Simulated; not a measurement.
System: NiF2, 6 atoms in the cell.

Theory: PBE, all-electron LAPW, point nucleus.

k-mesh 4×4×6 Γ-centred; Fermi–Dirac smearing of 0.05 eV; starting moments Ni1 2, Ni2 -2 μB.

```
Ni F
1.0
     4.65000    0.00000    0.00000
     0.00000    4.65000    0.00000
     0.00000    0.00000    3.08400
Ni F
2 4
Direct
  0.00000 0.00000 0.00000
  0.50000 0.50000 0.50000
  0.30400 0.30400 0.00000
  0.69600 0.69600 0.00000
  0.80400 0.19600 0.50000
  0.19600 0.80400 0.50000
```

(1) What pressure does the calculation give?

## Answers

(1) The pressure is 4.08 GPa, so at these settings the cell is compressed and would expand.

The k-mesh is modest, so these values aren't fully converged in k. One magnetic order was tried; another may lie lower.
